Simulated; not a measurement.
An input:

```yaml
crystal:
  lattice:
    - [3.2060347706, 0.0, 0.0]
    - [-1.6030173853, 2.7765075567, 0.0]
    - [0.0, 0.0, 10.24350202]
  atoms:
    - { symbol: Cd, position: [0.0, 1.0, 0.0] }
    - { symbol: Cd, position: [0.0, 0.0, 0.5] }
    - { symbol: Cd, position: [0.3333333333, 0.6666666667, 0.25] }
    - { symbol: Cd, position: [0.6666666667, 0.3333333333, 0.75] }
hamiltonian:
  xc: pbe
  pseudopotentials:
    kind: paw
    paw:
      Cd: "pseudopotentials/Cd.paw"
basis:
  ecutwfc: 420
  fft_grid_basis: typed
kpoints:
  mp_grid: { grid: [15, 15, 4], shift: [0, 0, 0] }
magnetization:
  spin_polarized: false
scf:
  occupations: { method: fermi_dirac, width: 0.1 }
```

Terminal output

```
Engine: dft, x86_64-unknown-linux-gnu
Pseudopotentials: kind: paw
Pseudopotential: Cd, paw, valence charge 20, recommended cutoff 420 eV (normal) 
Functional definition: PBE
  parameter kappa = 0.804
  parameter beta = 0.06672455060314922
  exchange = pbe_x(kappa = kappa, mu = beta*pi^2/3)
  correlation = pbe_c(beta = beta)
Crystal: 4 atoms, lattice volume = 91.183 Å³
Basis set: ecut = 420 eV, 1799 PW (Γ)
Bands: 46, of which v1, the nominal top of the filled ones, is band 40 counted from 1 (39 counted from 0)
Symmetry: 24 space group operations
Space group: P63/mmc (ITA 194), of the structure as read, at distance tolerance 4.5e-5 Å
k-points: 81 of 900
Non-local potential: Cd, projectors of the file, l = 0: 3, l = 1: 2, l = 2: 2, l = 3: 1
PAW form: soft (Blöchl's): semilocal exchange-correlation on the pseudo side does not see the compensation charge
PAW one-centre angular grid: Cd, 590 points (default); XC on 64 Gauss nodes
Initial density: superposition of atomic densities (neutral atoms: chi_scale 0, normalization atom), corrected by the library's trained network
Initial wavefunctions: pseudopotential atomic-orbital guess
Functional: x = pbe(κ = 0.804, μ = 0.2195149727645171), c = pbe(β = 0.06672455060314922)
SCF iter   1: F=—  HF=-33017.779712 eV  |F-HF|=—  |Δ(HF+E_count)|=         —  Δρ=7.74e-4  dr2=1.15e-3  ethr=1.77e-3  ⟨swp⟩=6.1  Hψ=12451  notcnv=0  defer=10
SCF iter   2: F=—  HF=-33017.780580 eV  |F-HF|=—  |Δ(HF+E_count)|=   8.68e-4  Δρ=5.03e-4  dr2=5.68e-4  ethr=1.43e-6  ⟨swp⟩=2.2  Hψ=6221  notcnv=0  defer=11
SCF iter   3: F=—  HF=-33017.780575 eV  |F-HF|=—  |Δ(HF+E_count)|=   5.66e-6  Δρ=1.23e-4  dr2=5.05e-5  ethr=7.10e-7  ⟨swp⟩=2.0  Hψ=4040  notcnv=0  defer=11
SCF iter   4: F=—  HF=-33017.780609 eV  |F-HF|=—  |Δ(HF+E_count)|=   3.47e-5  Δρ=5.60e-5  dr2=3.17e-6  ethr=6.31e-8  ⟨swp⟩=2.0  Hψ=3989  notcnv=0  defer=11
SCF iter   5: F=—  HF=-33017.780610 eV  |F-HF|=—  |Δ(HF+E_count)|=   4.91e-7  Δρ=2.55e-5  dr2=5.90e-7  ethr=3.96e-9  ⟨swp⟩=2.1  Hψ=6468  notcnv=0  defer=11
SCF iter   6: F=-33017.780610 eV  HF=-33017.780610 eV  |F-HF|=1.67e-9  |Δ(HF+E_count)|=   1.26e-8  Δρ=5.85e-6  dr2=2.61e-8  ethr=1.25e-10  ⟨swp⟩=1.0  Hψ=9950  notcnv=0
SCF 1 converged in 6 iterations: F = -33017.780610 eV  dr2 = 2.61e-8
SCF converged after 6 iterations
Free energy (F): -33017.780610 eV
Harris-Foulkes:  -33017.780610 eV  (|F-HF|=1.67e-9)
Internal energy: -33017.733703 eV  (E = F + TS)
E sigma→0 (E₀):  -33017.757156 eV
Entropy (-TS):   -0.046907 eV (-11.727 meV/atom)
Fermi energy:    13.706700 eV
--- Per-component energies (eV) ---
  E_band       = -1645.804823
  E_kinetic    = 2018.468381
  E_local      = -12038.717413  (includes V_loc(G=0)·N_el)
  E_nonlocal   = 128.608772
  E_hartree    = 5644.020346
  E_xc         = -707.833356
  E_vxc        = -887.732640  (∫ρ·V_xc dr)
  E_paw        = -16328.882323  (= ΣΔE_a)
  E_vpaw       = -2154.470526  (= ΣTr[D̂ρ^β])
  E_aug_tail   = 0.000052  (compensation charges beyond the density's cutoff)
  E_ewald      = -11733.398161
  E_smearing   = -0.046907  (= −TS)
  E_closure    = 0.000000  (closes the sum)
  Σ components = -33017.780610   (vs F -33017.780610, Δ=0.00e0)
```

Time and hardware: the run behind this (4 atoms in its input) took 13 s of wall time on one thread (processor not recorded). The program was a development build.
